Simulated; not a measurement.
CsBr (rocksalt), relaxed with r2SCAN: the symmetry is Fm-3m (No. 225, cubic); conventional cell a = 7.314 Å, 48.91 Å³ an atom. Cs is surrounded by 6 Br at 3.66 Å; Br is surrounded by 6 Cs at 3.66 Å. One-shot G0W0@PBE in a PAW code on a 4×4×4 mesh (contour deformation, no spin-orbit coupling), from a PBE gap of 4.349 eV over the mesh points (the G0W0 gap is direct on the mesh); the number N of bands summed and the screening cutoff rise together. Values at 0 K without nuclear motion; spin polarisation is off, and the phase may be a hypothetical one.

```
  N  cutoff (eV)  1000/N  G0W0 gap (eV)
166           80   6.024          6.539
375          140   2.667          6.734
```

**Lay a straight line in 1000/N through these rows.** The slope is -0.0581 eV per unit of 1000/N and the intercept 6.889 eV.

**Predict the gap at N = 683 (210 eV).** 6.889 + (-0.0581) × 1.464 = 6.804 eV; the run gives 6.811 eV, +0.007 eV from the line.

**With that run's result added, what limit do the last two rows suggest?** Their slope is (6.811 − 6.734)/(1.464 − 2.667) = -0.0640, which meets 1/N = 0 at 6.90 eV, against 6.889 eV from the first line. The slope steepens, so 1/N isn't yet asymptotic and the true limit probably lies higher still; the k mesh isn't extrapolated.

Spin-orbit coupling is left out.

Timing: 3 timed runs behind this (inputs of 2 atoms) took 17 s to 8 min of wall time each, on 2 threads of Arm Neoverse V2. Launch command: `dft run input.yaml --threads 2 --pin off --max-ram 3686MiB --backend cpu --events-out ev --progress --plain --runs-dir out`. The hosts were shared with other jobs. The program was a development build.
